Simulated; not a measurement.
Input file of a DFT run on Al with the program:

```yaml
crystal:
  lattice:
    - [0.0, 2.0073169175, 2.0073169175]
    - [2.0073169175, 0.0, 2.0073169175]
    - [2.0073169175, 2.0073169175, 0.0]
  atoms:
    - { symbol: Al, position: [0.0, 0.0, 0.0] }
basis:
  ecutwfc: 500
  ecutrho_ratio: 4
kpoints:
  mp_grid: { grid: [18, 18, 18] }
hamiltonian:
  xc: r2scan
scf:
  occupations: { method: gaussian, width: 0.05 }
output:
  forces: true
  stress: true
  eigenvalues: true
```

Question: What will the run give?

Answer: Pressure -1.5 GPa, gap on the mesh zero (metallic) (r²SCAN, scalar-relativistic).

What the program printed, in part:

```
Pseudopotentials: kind: paw
Pseudopotential: Al, paw, valence charge 3, recommended cutoff 500 eV (meta_gga), Al.paw
Crystal: 1 atoms, lattice volume = 16.176 Å³
Basis set: ecut = 500 eV, 411 PW (Γ), exchange–correlation on 96×96×96 points (64 copies of the dense FFT grid, shifted against one another)
Bands: 6, of which v1, the nominal top of the filled ones, is band 2 counted from 1 (1 counted from 0)
Symmetry: 48 space group operations
Space group: Fm-3m (ITA 225), of the structure as read, at distance tolerance 2.5e-5 Å
k-points: 195 of 5832
Initial density: superposition of atomic densities (neutral atoms: chi_scale 0, normalization atom), corrected by the library's trained network
Initial wavefunctions: pseudopotential atomic-orbital guess
Functional: x = r2scan, c = r2scan; τ floored in thin density (d = 2e-4 eV/Å³)
```

SCF trace (energy estimate counted from the last row):
```tsv
iteration	ΔE (eV)	density residual (eV)
1	0.008	2.09e-3
2	-7.5e-05	9.75e-4
3	-1.2e-05	2.27e-4
4	0.000	2.45e-5
5	0.000	9.12e-7
6	0.000	1.48e-8
```

```
SCF 1 converged in 6 iterations: F = -540.406966 eV  dr2 = 1.48e-8
SCF converged after 6 iterations
Free energy (F): -540.406966 eV
E sigma→0 (E₀):  -540.406520 eV
Entropy (-TS):   -0.000893 eV (-0.893 meV/atom)
Fermi energy:    8.173527 eV
--- Forces (eV/Å), atoms counted from 1 ---
  atom   1  Al     0.00000000     0.00000000     0.00000000
--- Stress (GPa, compression-positive) ---
       -1.527596       0.000000       0.000000
        0.000000      -1.527596       0.000000
        0.000000       0.000000      -1.527596
  P = ⅓ Tr σ = -1.5276 GPa (-15.276 kbar)
```

It took about 3 core-seconds on a shared host.

Total energies depend on the potentials used, so only differences within one code and one set of settings carry meaning.
